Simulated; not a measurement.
Method: DFT PBE, scalar-relativistic, plane waves, PAW. Settings: cutoff 420 eV, Γ-centred meshes spaced at most about 0.3 Å⁻¹, and about 0.25 Å⁻¹ or finer for metals (2π included), Gaussian smearing. No spin polarisation.

All energies are static (0 K, no zero-point motion).

Question: Order these relaxed structures of SbBr by energy, lowest first, with the energy over the lowest of them.
A.

```cif
data_structure
_symmetry_space_group_name_H-M 'Pm-3m'
_symmetry_Int_Tables_number 221
_cell_length_a 3.7812
_cell_length_b 3.7812
_cell_length_c 3.7812
_cell_angle_alpha 90.000
_cell_angle_beta 90.000
_cell_angle_gamma 90.000
_cell_volume 54.06
loop_
_atom_site_label
_atom_site_type_symbol
_atom_site_symmetry_multiplicity
_atom_site_Wyckoff_symbol
_atom_site_fract_x
_atom_site_fract_y
_atom_site_fract_z
_atom_site_occupancy
Sb1 Sb 1 b 0.50000 0.50000 0.50000 1
Br1 Br 1 a 0.00000 0.00000 0.00000 1
```

B.

```cif
data_structure
_symmetry_space_group_name_H-M 'P4/nmm:1'
_symmetry_Int_Tables_number 129
_cell_length_a 4.7025
_cell_length_b 4.7025
_cell_length_c 4.9677
_cell_angle_alpha 90.000
_cell_angle_beta 90.000
_cell_angle_gamma 90.000
_cell_volume 109.85
loop_
_atom_site_label
_atom_site_type_symbol
_atom_site_symmetry_multiplicity
_atom_site_Wyckoff_symbol
_atom_site_fract_x
_atom_site_fract_y
_atom_site_fract_z
_atom_site_occupancy
Sb1 Sb 2 c 0.00000 0.50000 0.44132 1
Br1 Br 2 a 0.00000 0.00000 0.00000 1
```

C.

```cif
data_structure
_symmetry_space_group_name_H-M 'F-43m'
_symmetry_Int_Tables_number 216
_cell_length_a 7.0542
_cell_length_b 7.0542
_cell_length_c 7.0542
_cell_angle_alpha 90.000
_cell_angle_beta 90.000
_cell_angle_gamma 90.000
_cell_volume 351.02
loop_
_atom_site_label
_atom_site_type_symbol
_atom_site_symmetry_multiplicity
_atom_site_Wyckoff_symbol
_atom_site_fract_x
_atom_site_fract_y
_atom_site_fract_z
_atom_site_occupancy
Sb1 Sb 4 a 0.00000 0.00000 0.00000 1
Br1 Br 4 c 0.25000 0.25000 0.25000 1
```

D.

```cif
data_structure
_symmetry_space_group_name_H-M 'P6/mmm'
_symmetry_Int_Tables_number 191
_cell_length_a 3.5427
_cell_length_b 3.5427
_cell_length_c 5.5482
_cell_angle_alpha 90.000
_cell_angle_beta 90.000
_cell_angle_gamma 120.000
_cell_volume 60.31
loop_
_atom_site_label
_atom_site_type_symbol
_atom_site_symmetry_multiplicity
_atom_site_Wyckoff_symbol
_atom_site_fract_x
_atom_site_fract_y
_atom_site_fract_z
_atom_site_occupancy
Sb1 Sb 1 a 0.00000 0.00000 0.00000 1
Br1 Br 1 b 0.00000 0.00000 0.50000 1
```

Answer: D (0 meV/atom), B (286 meV/atom), A (397 meV/atom), C (709 meV/atom). Forms: D P6/mmm; B P4/nmm; A caesium chloride type, Pm-3m; C zinc blende type, F-43m. Counting Br atoms around Sb (those within 1.25 times the shortest such distance or 1.15 times the sum of covalent radii, 1.27 where that leaves under three; a plus sign parts nearer from farther groups; the shortest distance is added where it exceeds 1.18 times the sum of covalent radii): D has Sb 2; B has Sb 4+4 from 3.2 Å; A has Sb 8 from 3.3 Å; C has Sb 4. All come from invented guesses.

Weakly bound directions are ill-defined at this level, which has no dispersion term (P6/mmm), and this can change margins and order among such cells. Spin–orbit coupling, which can matter for Sb, is left out. Cells relaxed within their symmetry can be saddle points. Some candidate types were left out of the draw beforehand, so a known form may be missing.
